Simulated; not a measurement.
**Structures of Na2Ru: which is lowest?**

Plane-wave DFT with scalar-relativistic PAW potentials, cutoff 420 eV, Γ-centred meshes chosen by cell and gap, Gaussian smearing with energies taken to zero width. Every cell was relaxed (cell and atoms) in a run of its own, within the symmetry of its start. Functional: PBE.

Relaxed structures (starts from databases or built by putting these elements on another compound's sites):
A. P4/nmm, 6 atoms in the computed cell, a = 3.484 Å, c = 11.933 Å; sites (symmetry × multiplicity) Na -4m2 × 2 + 4mm × 2, Ru 4mm × 2; start: built
B. P6/mmm, 3 atoms in the computed cell, a = 5.169 Å, c = 2.505 Å; sites (symmetry × multiplicity) Na -6m2 × 2, Ru 6/mmm × 1; start: built
C. R3m, 3 atoms in the computed cell, a = 2.830 Å, c = 25.264 Å; sites (symmetry × multiplicity) Na 3m × 3 + 3m × 3, Ru 3m × 3; start: built
D. P2_1/m, 6 atoms in the computed cell, a = 2.879 Å, b = 3.591 Å, c = 14.559 Å, β = 90.1°; sites (symmetry × multiplicity) Na m × 2 + m × 2, Ru m × 2; start: built

Q: Rank them by energy. Could pressure change the order?

A:
```tsv
structure	group	E − E(lowest) (meV/atom)	V (Å³/atom)	gap on mesh (eV)
D	P2_1/m	0.0	25.09	0.00
C	R3m	326	19.48	0.00
B	P6/mmm	382	19.32	0.00
A	P4/nmm	429	24.14	0.00
```

D is lowest, 326 meV/atom under C. C is denser by 5.62 Å³/atom, so pressure favours it: ΔE/ΔV, with ΔE in eV and 1 eV/Å³ = 160.2 GPa, gives about 9 GPa for equal enthalpy if both cells were rigid, a rough figure since the two compress differently. Other structures may lie lower than all of these, and vibrations aren't counted.

Timing: 4 timed runs behind this (PBE cell relaxation; inputs of 3 to 6 atoms) took 43 s to 6.7 min of wall time each, on one thread of Intel Xeon 6975P-C (Granite Rapids). Launch command: `dft run input.yaml --threads 1 --pin off --max-ram 2560MiB --backend cpu --events-out ev --progress --plain --runs-dir out`. The hosts were shared with other jobs. The program was a development build.
